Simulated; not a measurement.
**YbSi2Ni2: single run**

The input file (plane waves):

```yaml
crystal:
  lattice:
    - [-0.018372, 3.854642, 0.005523]
    - [3.964739, -0.018372, 0.037401]
    - [1.927569, 1.9114, -4.814097]
  atoms:
    - { symbol: Ni, position: [0.768143, 0.244523, 0.461343] }
    - { symbol: Ni, position: [0.230714, 0.747684, 0.52161] }
    - { symbol: Si, position: [0.375194, 0.375144, 0.220112] }
    - { symbol: Si, position: [0.632728, 0.658881, 0.74281] }
    - { symbol: Yb, position: [0.046326, 0.973128, 0.976328] }
kpoints:
  mp_grid: { grid: [5, 5, 4], shift: [0.0, 0.0, 0.5] }
magnetization:
  spin_polarized: true
scf:
  occupations: { method: fermi_dirac }
  mixing: { preconditioner: kerker_dos }
hamiltonian:
  pseudopotentials: { kind: paw }
  xc: pbe
basis:
  ecutwfc: 420
output:
  forces: true
  stress: true
  eigenvalues: true
  write_density: true
  write_potential: true
  elf: true
  volumetric_format: npy
```

Run with:

```bash
dft run input.yaml --threads 1 --pin off --max-ram 2560MiB --backend cpu --events-out ev --progress --plain --runs-dir out
```

Origin of the cell: a strained cell with displaced atoms, so it need not be a known compound.

The smearing width isn't typed, so it takes its default of 0.1 eV.

Output (shortened):

```
SCF iter   1: F=—  HF=-26755.577824 eV  Δρ=2.24e-1  dr2=1.61e2  dr2_m=0.00e0  M=0.000 μB ∫|m|=0.000 μB
SCF iter   2: F=—  HF=-26766.638318 eV  Δρ=6.78e-2  dr2=9.81e0  dr2_m=0.00e0  M=0.000 μB ∫|m|=0.000 μB  defer=3
SCF iter   3: F=—  HF=-26752.753984 eV  Δρ=5.46e-2  dr2=5.79e0  dr2_m=0.00e0  M=0.000 μB ∫|m|=0.000 μB  defer=77
SCF iter   4: F=—  HF=-26749.667355 eV  Δρ=7.42e-2  dr2=2.02e1  dr2_m=0.00e0  M=0.000 μB ∫|m|=0.000 μB  defer=75
SCF iter   5: F=—  HF=-26746.117291 eV  Δρ=1.75e-1  dr2=1.76e1  dr2_m=8.81e0  M=4.354 μB ∫|m|=4.354 μB  defer=63
SCF iter   6: F=—  HF=-26748.846557 eV  Δρ=7.01e-2  dr2=1.13e1  dr2_m=8.78e-1  M=2.053 μB ∫|m|=2.057 μB  defer=27
SCF iter   7: F=—  HF=-26751.080556 eV  Δρ=1.53e-1  dr2=8.28e0  dr2_m=6.45e0  M=0.736 μB ∫|m|=0.746 μB  defer=76
SCF iter   8: F=—  HF=-26749.862471 eV  Δρ=1.35e-1  dr2=6.16e0  dr2_m=5.22e0  M=0.680 μB ∫|m|=0.693 μB  defer=150
SCF iter   9: F=—  HF=-26749.299873 eV  Δρ=1.00e-1  dr2=3.06e0  dr2_m=3.19e0  M=0.647 μB ∫|m|=0.657 μB  defer=150
SCF iter  10: F=—  HF=-26750.113664 eV  Δρ=1.89e-1  dr2=4.06e1  dr2_m=3.73e0  M=2.210 μB ∫|m|=2.223 μB  defer=147  recentre
[… 19 lines left out …]
SCF iter  30: F=—  HF=-26749.211053 eV  Δρ=1.24e-4  dr2=4.10e-5  dr2_m=0.00e0  M=0.000 μB ∫|m|=0.000 μB  defer=70
SCF iter  31: F=—  HF=-26749.211151 eV  Δρ=9.36e-4  dr2=2.61e-3  dr2_m=0.00e0  M=0.000 μB ∫|m|=0.000 μB  defer=70  recentre
SCF iter  32: F=—  HF=-26749.211051 eV  Δρ=4.80e-5  dr2=7.09e-6  dr2_m=0.00e0  M=0.000 μB ∫|m|=0.000 μB  defer=70
SCF iter  33: F=—  HF=-26749.211053 eV  Δρ=1.20e-4  dr2=3.72e-5  dr2_m=0.00e0  M=0.000 μB ∫|m|=0.000 μB  defer=70
SCF iter  34: F=—  HF=-26749.211051 eV  Δρ=4.74e-5  dr2=6.00e-6  dr2_m=0.00e0  M=0.000 μB ∫|m|=0.000 μB  defer=70
SCF iter  35: F=—  HF=-26749.211050 eV  Δρ=1.62e-5  dr2=7.60e-7  dr2_m=0.00e0  M=0.000 μB ∫|m|=0.000 μB  defer=70
SCF iter  36: F=—  HF=-26749.211051 eV  Δρ=6.72e-5  dr2=1.33e-5  dr2_m=0.00e0  M=0.000 μB ∫|m|=0.000 μB  defer=70  recentre
SCF iter  37: F=—  HF=-26749.211050 eV  Δρ=4.83e-6  dr2=6.59e-8  dr2_m=0.00e0  M=0.000 μB ∫|m|=0.000 μB
SCF iter  38: F=—  HF=-26749.211050 eV  Δρ=8.03e-6  dr2=1.91e-7  dr2_m=0.00e0  M=0.000 μB ∫|m|=0.000 μB
SCF iter  39: F=-26749.211050 eV  HF=-26749.211050 eV  Δρ=2.96e-6  dr2=2.80e-8  dr2_m=0.00e0  M=0.000 μB ∫|m|=0.000 μB
SCF 1 converged in 39 iterations: F = -26749.211050 eV  dr2 = 2.80e-8
SCF converged after 39 iterations
Magnetization: 0.0000 μB (34.0000 up, 34.0000 down)
Absolute magnetization: 0.0000 μB (∫|ρ↑−ρ↓|)
Spin contamination: 0.0000 ħ² per cell (⟨S²⟩ above its minimum at these occupations)
Per-site moments (μB) at R_I (Å): [(0.0, 0.912245), (0.0, 0.893518), (0.0, 0.912245), (0.0, 0.893518), (0.0, 1.127382)]
Free energy (F): -26749.211050 eV
Harris-Foulkes:  -26749.211050 eV  (|F-HF|=2.37e-8)
Internal energy: -26749.027972 eV  (E = F + TS)
E sigma→0 (E₀):  -26749.119511 eV
Entropy (-TS):   -0.183078 eV (-36.616 meV/atom)
Fermi energy:    14.449143 eV
--- Per-component energies (eV) ---
  E_band       = -546.166028
  E_kinetic    = 1019.902889
  E_local      = -14568.197236  (includes V_loc(G=0)·N_el)
  E_nonlocal   = 1854.117812
  E_hartree    = 6300.980528
  E_xc         = -452.240300
  E_vxc        = -527.454485  (∫ρ·V_xc dr)
  E_paw        = -11630.700098  (= ΣΔE_a)
  E_vpaw       = -926.497971  (= ΣTr[D̂ρ^β])
  E_aug_tail   = 0.001001  (compensation charges beyond the density's cutoff)
  E_ewald      = -9272.892567
  E_smearing   = -0.183078  (= −TS)
  Σ components = -26749.211050   (vs F -26749.211050, Δ=0.00e0)
--- Forces (eV/Å), atoms counted from 1 ---
  atom   1  Ni     0.872914    -0.350739    -0.526725
  atom   2  Ni    -0.548493     0.558127     1.703670
  atom   3  Si     0.041263     0.935074    -1.022606
  atom   4  Si    -1.677576    -0.140876     0.397606
  atom   5  Yb     1.311879    -1.001585    -0.551949
  max |Σ_I F_I| component: 1.31e-5 eV/Å
--- Stress (GPa, compression-positive) ---
       -0.069755      -0.872104      -0.343043
       -0.872105       8.650047       1.927619
       -0.343045       1.927620       5.811137
  P = ⅓ Tr σ = 4.7971 GPa (47.971 kbar)
```

Caveats: f shells without a U or exact exchange are poorly placed; no moments, though an odd count or open d shells may carry them; no spin-orbit coupling, though heavy elements are present; spin is on but no moment was typed; the k mesh is coarse if the cell is a metal.

It ran for 47 s on 1 thread of Intel(R) Xeon(R) 6975P-C (Granite Rapids) (shared host), peak memory 0.53 GiB, from the program's own first density.
